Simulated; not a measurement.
Input

```yaml
crystal:
  lattice:
    - [-2.9175076547, 2.9164198014, 1.2469692222]
    - [2.9164198014, -2.9175076547, 1.2469692222]
    - [1.55716864, 1.55716864, -1.2489616276]
  atoms:
    - { symbol: Fe, position: [0.9999810409, 1.89591e-05, 1.0] }
    - { symbol: Fe, position: [0.7500189591, 0.2499810409, 0.5] }
hamiltonian:
  xc: r2scan
  pseudopotentials:
    kind: paw
    paw:
      Fe: "pseudopotentials/Fe.paw"
basis:
  ecutwfc: 500
  fft_grid_basis: typed
kpoints:
  mp_grid: { grid: [17, 17, 17], shift: [0, 0, 0] }
magnetization:
  spin_polarized: false
scf:
  occupations: { method: fermi_dirac, width: 0.1 }
  lower_state_search: "off"
output:
  stress: true
```

Output

```
Engine: dft, x86_64-unknown-linux-gnu
Pseudopotentials: kind: paw
Pseudopotential: Fe, paw, valence charge 16, recommended cutoff 500 eV (meta_gga) 
Functional definition: r2SCAN
  parameter k0 = 0.174
  parameter k1 = 0.065
  parameter a1 = 4.9479
  exchange = r2scan_x(k0 = k0, k1 = k1, a1 = a1)
  correlation = r2scan_c
Crystal: 2 atoms, lattice volume = 22.648 Å³
Basis set: ecut = 500 eV, 579 PW (Γ), exchange–correlation on 128×128×80 points (64 copies of the dense FFT grid, shifted against one another)
Bands: 20, of which v1, the nominal top of the filled ones, is band 16 counted from 1 (15 counted from 0)
Symmetry: 4 space group operations
Space group: C2/c (ITA 15), of the structure as read, at distance tolerance 2.8e-5 Å
k-points: 1305 of 4913
Non-local potential: Fe, projectors of the file, l = 0: 3, l = 1: 2, l = 2: 3, l = 3: 1
PAW form: soft (Blöchl's): semilocal exchange-correlation on the pseudo side does not see the compensation charge
PAW frozen core: Fe, regenerated for the run's functional (the file was generated under x = pbe(κ = 0.804, μ = 0.2195149727645171), c = pbe(β = 0.06672455060314922))
PAW one-centre angular grid: Fe, 590 points (default); XC on 160 Gauss nodes
Initial density: superposition of atomic densities (neutral atoms: chi_scale 0, normalization atom), corrected by the library's trained network
Initial wavefunctions: pseudopotential atomic-orbital guess
Functional: x = r2scan, c = r2scan; τ floored in thin density (d = 2e-4 eV/Å³)
SCF iter   1: F=-8969.816736 eV  HF=-8969.743063 eV  |F-HF|=7.37e-2  |Δ(HF+E_count)|=         —  Δρ=6.48e-3  dr2=3.03e-3  dr2_τ=5.99e-2  ethr=1.77e-3  ⟨swp⟩=4.5  Hψ=105617  notcnv=0
SCF iter   2: F=-8969.820407 eV  HF=-8969.829265 eV  |F-HF|=8.86e-3  |Δ(HF+E_count)|=   8.62e-2  Δρ=1.07e-2  dr2=1.51e-2  dr2_τ=1.07e-4  ethr=9.47e-6  ⟨swp⟩=2.1  Hψ=68127  notcnv=0
SCF iter   3: F=-8969.827007 eV  HF=-8969.827658 eV  |F-HF|=6.51e-4  |Δ(HF+E_count)|=   1.61e-3  Δρ=2.54e-3  dr2=5.50e-4  dr2_τ=8.34e-5  ethr=9.47e-6  ⟨swp⟩=2.0  Hψ=57358  notcnv=0
SCF iter   4: F=-8969.827665 eV  HF=-8969.827897 eV  |F-HF|=2.32e-4  |Δ(HF+E_count)|=   2.39e-4  Δρ=1.39e-3  dr2=2.15e-4  dr2_τ=5.11e-6  ethr=1.72e-6  ⟨swp⟩=2.0  Hψ=42222  notcnv=0
SCF iter   5: F=-8969.827877 eV  HF=-8969.827898 eV  |F-HF|=2.17e-5  |Δ(HF+E_count)|=   1.98e-6  Δρ=4.44e-4  dr2=2.53e-5  dr2_τ=4.08e-7  ethr=6.72e-7  ⟨swp⟩=2.1  Hψ=43670  notcnv=0
SCF iter   6: F=-8969.827895 eV  HF=-8969.827897 eV  |F-HF|=1.38e-6  |Δ(HF+E_count)|=   1.95e-6  Δρ=1.19e-4  dr2=1.76e-6  dr2_τ=1.39e-8  ethr=7.91e-8  ⟨swp⟩=3.0  Hψ=49253  notcnv=0
SCF iter   7: F=-8969.827896 eV  HF=-8969.827896 eV  |F-HF|=2.51e-7  |Δ(HF+E_count)|=   2.15e-7  Δρ=4.51e-5  dr2=2.87e-7  dr2_τ=4.83e-9  ethr=5.51e-9  ⟨swp⟩=2.5  Hψ=36486  notcnv=0
SCF iter   8: F=-8969.827896 eV  HF=-8969.827896 eV  |F-HF|=2.53e-10  |Δ(HF+E_count)|=   5.83e-8  Δρ=3.92e-6  dr2=1.57e-9  dr2_τ=1.30e-10  ethr=3.13e-10  ⟨swp⟩=5.0  Hψ=106616  notcnv=0
SCF 1 converged in 8 iterations: F = -8969.827896 eV  dr2 = 1.57e-9
SCF converged after 8 iterations
Free energy (F): -8969.827896 eV
Harris-Foulkes:  -8969.827896 eV  (|F-HF|=2.53e-10)
Internal energy: -8969.688343 eV  (E = F + TS)
E sigma→0 (E₀):  -8969.758120 eV
Entropy (-TS):   -0.139553 eV (-69.777 meV/atom)
Fermi energy:    18.402332 eV
--- Per-component energies (eV) ---
  E_band       = -468.500444
  E_kinetic    = 703.783895
  E_local      = -4129.191130  (includes V_loc(G=0)·N_el)
  E_nonlocal   = 434.688678
  E_hartree    = 1734.099564
  E_xc         = -227.027585
  E_vxc        = -337.321064  (∫ρ·V_xc dr)
  E_paw        = -2750.618883  (= ΣΔE_a)
  E_vpaw       = -633.078382  (= ΣTr[D̂ρ^β])
  E_aug_tail   = 0.000514  (compensation charges beyond the density's cutoff)
  E_vtau       = 24.418578  (kinetic-family band-sum trace: ∫τ·v_τ [+ j·A + Jᵃ·Aᵃ] dr)
  E_ewald      = -4734.844447
  E_core_change = -0.578950  (= ΣΔE_core)
  E_smearing   = -0.139553  (= −TS)
  E_closure    = 0.000000  (closes the sum)
  Σ components = -8969.827896   (vs F -8969.827896, Δ=0.00e0)
--- Stress (GPa, compression-positive) ---
      -27.277554       0.181100       0.114170
        0.181100     -27.277554       0.114170
        0.114170       0.114170     -25.029959
  P = ⅓ Tr σ = -26.5284 GPa (-265.284 kbar)
```

Launched by

```sh
dft run input.yaml --threads 1 --pin off --max-ram 3584MiB --backend cpu --events-out ev --progress --plain --runs-dir out
```

On 1 thread of Intel(R) Xeon(R) Platinum 8259CL CPU @ 2.50GHz (Skylake/Cascade Lake) (shared host) this took about 140 s of wall time and 140 s of CPU time.
